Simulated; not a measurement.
# RuN (R3m): notebook, part 2 of 2

The steps go on from the part before.

## 3. Phonons, PBEsol

input.yaml reads:

```yaml
crystal:
  lattice:
    - [1.38258, 0.79823, 3.27497]
    - [-1.38258, 0.79823, 3.27497]
    - [0.0, -1.59647, 3.27497]
  atoms:
    - { symbol: Ru, position: [0.21908, 0.21908, 0.21908] }
    - { symbol: "N", position: [0.4298, 0.4298, 0.4298] }
kpoints:
  mp_grid: { grid: [11, 11, 11] }
scf:
  occupations: { method: fermi_dirac, width: 0.05 }
hamiltonian:
  xc: pbesol
  pseudopotentials: { kind: all_electron, datasets: crystal }
output: {}
phonons:
  method: dfpt
```

Potentials or basis: all-electron PAW datasets made for the crystal.

Command:

```sh
$ dft run input.yaml --threads 1 --pin off --max-ram 3072MiB --backend cpu --events-out ev --progress --plain --runs-dir out
```

Output:

```text
Warning: RAYON_NUM_THREADS=1 ignored (pool sized by the plan → 1); use --threads N
hamiltonian.pseudopotentials.datasets: crystal makes datasets for this crystal and solves the spheres of its atoms anew in each pass: cutoff 490.0 eV, the density's 1960.0 eV; for an error of 0.50 meV an atom under PBE, 1.0 meV for the cell; an energy difference from a run of another recipe may be off by several times the error for the cell, under r2SCAN by more, where some 0.1 meV an atom stays at smaller errors; in a run that uses the all-electron wave functions in the spheres, carries its plane waves along with the cell (elastic.basis: deformed) or is on a recipe of such a run or, without exact exchange, of a hybrid, they include no finite-basis correction of the energy (for plane waves above the cutoff): energies differ from those of runs with it by up to 1.1 meV an atom at a dataset_error of 0.2 meV (4 under r2SCAN), and by more at a larger error or with an open f shell (one dataset_recipe, of a run without it, keeps both alike, but for a hybrid, which always has it); N in spheres of 0.884 Å, 5 of its electrons in bands; Ru in spheres of 1.111 Å, 16 of its electrons in bands
Engine: dft, x86_64-unknown-linux-gnu
Pseudopotentials: kind: all_electron
Pseudopotential: Ru, paw, valence charge 16, recommended cutoff 490 eV (normal), crystal/all_electron/pbesol/scalar/gaussian/Ru, Koelling and Harmon's equation, gaussian nucleus
Pseudopotential: N, paw, valence charge 5, recommended cutoff 490 eV (normal), crystal/all_electron/pbesol/scalar/gaussian/N, Koelling and Harmon's equation, gaussian nucleus
Functional definition: PBEsol
  exchange = pbesol_x
  correlation = pbesol_c
Crystal: 2 atoms, lattice volume = 21.686 Å³
Basis set: ecut = 490 eV, 521 PW (Γ), exchange–correlation on 54×54×54 points (8 copies of the dense FFT grid, shifted against one another)
Bands: 15, of which v1, the nominal top of the filled ones, is band 11 counted from 1 (10 counted from 0)
Symmetry: 6 space group operations
k-points: 366 of 1331 (irreducible under 2 space group operations, time reversal used)
Non-local potential: Ru, projectors of the file, l = 0: 2, l = 1: 2, l = 2: 2
Non-local potential: N, projectors of the file, l = 0: 1, l = 1: 1
PAW form: soft (Blöchl's): semilocal exchange-correlation on the pseudo side does not see the compensation charge
PAW one-centre angular grid: Ru, 590 points (default); XC on its mesh's 1809 points in the sphere
PAW one-centre angular grid: N, 110 points (default); XC on its mesh's 1915 points in the sphere
Initial density: superposition of atomic densities (neutral atoms: chi_scale 0, normalization atom)
Initial wavefunctions: pseudopotential atomic-orbital guess
Functional: x = pbesol(κ = 0.804, μ = 0.12345679012345678), c = pbesol(β = 0.046)
[... 14 lines left out ...]
SCF 1 converged in 11 iterations: F = -124717.175099 eV  dr2 = 9.13e-12
the response reads at least the filled bands of the reference SCF and the lowest empty band at each k-point, and that SCF's band table does not vouch for those bands. The notice of the band table in this run's record says why
DFPT response loops at Γ: preconditioner auto → Kerker (q_TF=auto, 2.714 Å⁻¹) (partly filled bands, converged f_vac=0.000); β = 1.00, the filter's whole step (`scf.mixing.beta` (0.50) is not read by the response loops under this deck's `scf.mixing.preconditioner`; to damp them name `kerker` or `kerker_dos`, under which they read `scf.mixing.beta`, and type it under 1.00, their step now; both keys bind the ground state too); Broyden in place of MSR1
SCF converged after 11 iterations
Free energy (F): -124717.175099 eV
Harris-Foulkes:  -124717.175099 eV  (|F-HF|=2.91e-11)
Internal energy: -124717.172479 eV  (E = F + TS)
E sigma→0 (E₀):  -124717.173789 eV
Entropy (-TS):   -0.002620 eV (-1.310 meV/atom)
Past the cutoff: waves up to 1.5 times it would add -0.000111 eV an atom, which no energy here includes
By the cutoff:   a pressure is off by up to 0.014 GPa (6 times that energy over an atom's volume, and 0.004 GPa: a bound that held against runs at twice the plane waves)
Past the cutoffs: a stress includes 0.0014 GPa for waves and charges beyond them
In the spheres:  the bands' charges fall short by 7.5e-7 e at most (sound up to 1e-3)
Fermi energy:    19.192404 eV
--- Per-component energies (eV) ---
  E_band       = -82.466975
  E_kinetic    = 590.551657
  E_local      = -1343.940913  (includes V_loc(G=0)·N_el)
  E_nonlocal   = 93.929780
  E_hartree    = 620.044454
  E_xc         = -213.932000
  E_vxc        = -279.944249  (∫ρ·V_xc dr)
  E_paw        = -125348.094010  (= ΣΔE_a)
  E_vpaw       = -3576.113789  (= ΣTr[D̂ρ^β])
  E_ewald      = -2308.692993
  E_smearing   = -0.002620  (= −TS)
  E_closure    = 3192.961546  (closes the sum)
  Σ components = -124717.175099   (vs F -124717.175099, Δ=0.00e0)
  The terms above E_closure are by the made datasets' own strengths, without shells solved beside the bands.
--- Band table (eV; the first three rows and the last of 366) ---
  k-point 0: bands = ["-54.4583", "-24.5748", "-24.0953", "-24.0953", "2.3909", "11.5161", "14.1541", "14.1541", "17.3527", "17.3527", "18.2517", "22.3938", "22.3938", "23.9847", "30.7145"]
  k-point 1: bands = ["-54.4516", "-24.5687", "-24.1482", "-24.1073", "2.5183", "11.6284", "13.8502", "14.2114", "17.0442", "17.3497", "18.7031", "22.1237", "22.5058", "24.1603", "31.2557"]
  k-point 2: bands = ["-54.4335", "-24.5523", "-24.2882", "-24.1394", "2.8584", "11.8044", "13.4257", "14.2806", "16.5765", "17.5073", "19.0119", "21.8309", "22.7487", "24.6358", "32.6097"]
  k-point 365: bands = ["-54.4487", "-24.6405", "-24.1514", "-24.1112", "3.5031", "11.6015", "14.3923", "14.7106", "15.9256", "17.7491", "17.8053", "20.4811", "20.8164", "25.4617", "28.8810"]
--- Phonons (Γ-DFPT): 4 representative perturbations + reference, on 366 of 1331 k-points (Σ response iterations 52) ---
  k mesh reduced under 2 symmetry operations, with k and −k counted as one. Each operation leaves every solved perturbation unchanged. A smaller set is not used because it would not reduce the number of displacements times k-points to solve
  ASR residual: 3.742e-5 → 0.000e0 eV/Å²; symmetrization residual: 3.940e-4 eV/Å²
  ASR residual per site (eV/Å²): 3.40e-5 3.74e-5
  Γ frequencies (cm⁻¹): 0.00 0.00 0.00 492.33 492.33 780.65
  non-analytic LO–TO correction: not included (Born effective charges unavailable; polar crystals: no LO–TO splitting at Γ)
```

Wall time 29 min (1 thread of AMD EPYC (Zen 3), shared host); peak memory 1.3 GiB.

Results:

```yaml
Free_energy: -124717.1751 eV
Band_gap_on_the_k_mesh: none (metal or under the smearing width)
Highest_phonon_frequency_at_Γ: 781 cm⁻¹
```

Phonon frequencies in cm⁻¹ (negative: imaginary):
| q point | frequencies |
| --- | --- |
| (0.000, 0.000, 0.000) | 0 0 0 492 492 781 |

Caveat: a metal's response needs a denser mesh; the program warned that the printed levels may be off, so bands, gaps and densities of states are rough.
